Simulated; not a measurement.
PaAs in the rocksalt structure

The computed numbers are results of PBE, scalar-relativistic (collinear spin) in a plane-wave PAW code at 420 eV, 10×10×10 k-mesh, Gaussian smearing of 0.05 eV; PAW files: the program's generated set soft_2.

```xyz
2
Lattice="0.0000 2.8943 2.8943 2.8943 0.0000 2.8943 2.8943 2.8943 0.0000" Properties=species:S:1:pos:R:3 pbc="T T T"
Pa    2.8943    2.8943    2.8943
As    0.0000    0.0000    0.0000
```

The cell was built from a prototype; rock salt is the usual structure of such lanthanide and actinide compounds.

Magnetic state: non-magnetic, site spin moments none.

The geometry was relaxed with PBE and stays fixed; the gap of the first row includes a band path, the others are on their meshes. A negative pressure means that the level wants a smaller cell.

```json
{"level": "PBE", "k-mesh": "10×10×10", "gap (eV)": "metal", "P (GPa)": "0.0", "f electrons (Löwdin)": "1.69", "rough cost (core-min)": "–"}
```

(1) Give the gap and the pressure for PBE with spin–orbit coupling, moments started along [001] (10×10×10).

(2) Give the gap and the pressure for r²SCAN (10×10×10, 500 eV).

(3) Give the gap and the pressure for PBEsol (10×10×10).

(4) And under LDA (10×10×10): gap, pressure?

Answers:

(1) Gap zero (metallic), pressure 0.2 GPa; cost of the order of 3 core-minutes.

(2) Gap zero (metallic), pressure -0.4 GPa; cost roughly 40 core-seconds.

(3) Gap zero (metallic), pressure -4.1 GPa.

(4) Gap zero (metallic), pressure -6.1 GPa.

**Reading the ladder.**

To first order a pressure P at this geometry moves the equilibrium volume by ΔV/V ≈ P/B0, with B0 = 116 GPa from PBE's equation of state: r²SCAN −0.44/116.0 = −0.4 %, about 24.2 Å³/atom; PBEsol −4.12/116.0 = −3.6 %, about 23.4 Å³/atom; LDA −6.06/116.0 = −5.2 %, about 23.0 Å³/atom (from 24.25). These are estimates, not relaxations.

The pressures rise from LDA over PBEsol to PBE. The gradient terms favour an uneven density and so weaken the binding; PBEsol's are smaller than PBE's, and LDA has none.

Pressures are a third of the stress tensor's trace; costs are rough, on shared cores.

Hardware for the timed runs behind this: 2 threads of Arm Neoverse V1. The hosts were shared with other jobs. The program was a development build.
